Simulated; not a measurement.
Competing defect configurations in cubic perovskite KZnF3, charge +1

Calculated with an electronic-structure code (density functional theory, PAW, plane waves); no spin–orbit coupling unless a column names it. Supercell K9Zn8F24, charge +1, a = 8.105 Å, b = 8.105 Å, c = 8.105 Å, α = 90.00°, β = 90.00°, γ = 90.00°, the single k point (¼, ¼, ¼) without its symmetry partners. All starts hold the same atoms, so total energies compare directly. Each was relaxed with PBEsol in a fixed cell; other functionals are single points on PBEsol atoms.

Starts (places in fractions of the cell):
- start 1: K started on a F site and F started in the widest void, 3.51 Å apart on the ideal sites at (0.250, 0.250, 0.500; 0.500, 0.500, 0.250)
- start 2: K started on a Zn site and Zn started in the widest void, 2.87 Å apart on the ideal sites at (0.250, 0.250, 0.250; 0.500, 0.250, 0.500)

Question: Which start is likely to end lowest, and by about how much?

Answer: PBEsol: start 2, by 0.83 eV over the next; r²SCAN: start 2, by 0.85 eV over the next; HSE06: start 2, by 0.88 eV over the next.

```csv
start,PBEsol energy above the lowest (eV),r²SCAN energy above the lowest (eV),HSE06 energy above the lowest (eV),"moment (μB; PBEsol, HSE06)",nearest atoms at the end (Å)
start 1,0.83,0.85,0.88,0 (no spin),"F 2.39, F 2.40, F 2.42, F 2.52"
start 2,0.00,0.00,0.00,0 (no spin),"F 2.35, F 2.36, F 2.41, F 2.56"
```

The functionals agree on the lowest. By HSE06 the Boltzmann weight of the second against the lowest is about 4e-05 at 1000 K, before site counts and vibrations. In start 1, start 2 an atom moved over 1.2 Å, so the end is another structure than the start's name says.

Nearest atoms count from the first placed atom, else from the first vacant site. Each end is a point of small forces, not tested as a minimum, and a lower structure may exist that no start reached. The ideal cubic host may itself distort, and open points of one kind can be equal by symmetry.

Wall time of the runs with 41 atoms in the input: r2SCAN single point (2 runs), 16 s each; HSE06 single point (2 runs), 81 s each; PBEsol relaxation (2 runs), 93 to 98 s each. They ran on 7 threads of Arm Neoverse V2. Launch command: `dft run in.yaml --threads 7 --pin off --max-ram 13300MiB --runs-dir r --events-out ev --progress --plain`. This isn't a like-for-like benchmark. The machines were shared with other jobs. The program was a development build.
